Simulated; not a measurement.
Input

```yaml
crystal:
  lattice:
    - [5.3409883276, 0.0, 0.0]
    - [0.0, 5.3409883276, 0.0]
    - [0.0, 0.0, 5.3409883276]
  atoms:
    - { symbol: Ag, position: [1.0, 1.0, 0.0] }
    - { symbol: Ag, position: [0.5, 0.5, 0.5] }
    - { symbol: Ag, position: [0.25, 1.0, 0.5] }
    - { symbol: Ag, position: [0.75, 0.0, 0.5] }
    - { symbol: Ag, position: [0.5, 0.25, 0.0] }
    - { symbol: Ag, position: [0.5, 0.75, 1.0] }
    - { symbol: Ag, position: [1.0, 0.5, 0.25] }
    - { symbol: Ag, position: [1.0, 0.5, 0.75] }
hamiltonian:
  xc: revpbe
  pseudopotentials:
    kind: paw
    paw:
      Ag: "pseudopotentials/Ag.paw"
basis:
  ecutwfc: 420
  fft_grid_basis: typed
kpoints:
  mp_grid: { grid: [6, 6, 6], shift: [0, 0, 0] }
magnetization:
  spin_polarized: false
scf:
  occupations: { method: fermi_dirac, width: 0.1 }
```

Output

```
Engine: dft, x86_64-unknown-linux-gnu
Pseudopotentials: kind: paw
Pseudopotential: Ag, paw, valence charge 19, recommended cutoff 420 eV (normal) 
Functional definition: revPBE
  parameter kappa = 1.245
  parameter beta = 0.06672455060314922
  exchange = pbe_x(kappa = kappa, mu = beta*pi^2/3)
  correlation = pbe_c(beta = beta)
Crystal: 8 atoms, lattice volume = 152.358 Å³
Basis set: ecut = 420 eV, 2945 PW (Γ)
Bands: 85, of which v1, the nominal top of the filled ones, is band 76 counted from 1 (75 counted from 0)
Symmetry: 48 space group operations
Space group: Pm-3n (ITA 223), of the structure as read, at distance tolerance 5.3e-5 Å
k-points: 20 of 216
Non-local potential: Ag, projectors of the file, l = 0: 3, l = 1: 2, l = 2: 2, l = 3: 1
PAW form: soft (Blöchl's): semilocal exchange-correlation on the pseudo side does not see the compensation charge
PAW frozen core: Ag, regenerated for the run's functional, and the local potential with it (the file was generated under x = pbe(κ = 0.804, μ = 0.2195149727645171), c = pbe(β = 0.06672455060314922))
PAW one-centre angular grid: Ag, 590 points (default); XC on 64 Gauss nodes
Initial density: superposition of atomic densities (neutral atoms: chi_scale 0, normalization atom), corrected by the library's trained network
Initial wavefunctions: pseudopotential atomic-orbital guess
Functional: x = revpbe(κ = 1.245, μ = 0.2195149727645171), c = pbe(β = 0.06672455060314922)
SCF iter   1: F=—  HF=-60769.284212 eV  |F-HF|=—  |Δ(HF+E_count)|=         —  Δρ=3.77e-3  dr2=2.09e-2  ethr=1.77e-3  ⟨swp⟩=4.8  Hψ=5041  notcnv=0  defer=8
SCF iter   2: F=—  HF=-60769.282345 eV  |F-HF|=—  |Δ(HF+E_count)|=   1.87e-3  Δρ=1.24e-3  dr2=2.00e-3  ethr=1.37e-5  ⟨swp⟩=2.4  Hψ=2888  notcnv=0  defer=8
SCF iter   3: F=—  HF=-60769.282104 eV  |F-HF|=—  |Δ(HF+E_count)|=   2.41e-4  Δρ=5.30e-4  dr2=2.93e-4  ethr=1.31e-6  ⟨swp⟩=2.0  Hψ=2091  notcnv=0  defer=8
SCF iter   4: F=—  HF=-60769.282113 eV  |F-HF|=—  |Δ(HF+E_count)|=   8.87e-6  Δρ=1.02e-4  dr2=1.17e-5  ethr=1.93e-7  ⟨swp⟩=2.0  Hψ=2554  notcnv=0  defer=8
SCF iter   5: F=—  HF=-60769.282088 eV  |F-HF|=—  |Δ(HF+E_count)|=   2.50e-5  Δρ=3.56e-5  dr2=1.79e-6  ethr=7.69e-9  ⟨swp⟩=2.0  Hψ=2787  notcnv=0  defer=8
SCF iter   6: F=—  HF=-60769.282088 eV  |F-HF|=—  |Δ(HF+E_count)|=   8.10e-8  Δρ=1.52e-5  dr2=2.70e-7  ethr=1.18e-9  ⟨swp⟩=2.5  Hψ=2738  notcnv=0  defer=8
SCF iter   7: F=-60769.282088 eV  HF=-60769.282088 eV  |F-HF|=5.38e-10  |Δ(HF+E_count)|=   2.98e-8  Δρ=3.15e-6  dr2=1.42e-8  ethr=6.58e-11  ⟨swp⟩=3.0  Hψ=3707  notcnv=0
SCF 1 converged in 7 iterations: F = -60769.282088 eV  dr2 = 1.42e-8
SCF converged after 7 iterations
Free energy (F): -60769.282088 eV
Harris-Foulkes:  -60769.282088 eV  (|F-HF|=5.38e-10)
Internal energy: -60769.198333 eV  (E = F + TS)
E sigma→0 (E₀):  -60769.240210 eV
Entropy (-TS):   -0.083755 eV (-10.469 meV/atom)
Fermi energy:    15.170631 eV
--- Per-component energies (eV) ---
  E_band       = -2174.662777
  E_kinetic    = 4214.198267
  E_local      = -19025.273692  (includes V_loc(G=0)·N_el)
  E_nonlocal   = 637.583072
  E_hartree    = 8583.295968
  E_xc         = -1476.407966
  E_vxc        = -1872.930906  (∫ρ·V_xc dr)
  E_paw        = -31264.171930  (= ΣΔE_a)
  E_vpaw       = -3294.849956  (= ΣTr[D̂ρ^β])
  E_aug_tail   = 0.002609  (compensation charges beyond the density's cutoff)
  E_ewald      = -22437.788987
  E_core_change = -0.635675  (= ΣΔE_core)
  E_smearing   = -0.083755  (= −TS)
  E_closure    = -0.000000  (closes the sum)
  Σ components = -60769.282088   (vs F -60769.282088, Δ=0.00e0)
```

Command:

```sh
dft run input.yaml --threads 4 --pin off --max-ram 8192MiB --backend cpu --events-out ev --progress --plain --runs-dir out
```

On 4 threads of Intel(R) Xeon(R) 6975P-C (Granite Rapids) (shared host) this took about 2.9 s of wall time and 9.4 s of CPU time, with 0.65 GiB at the peak.
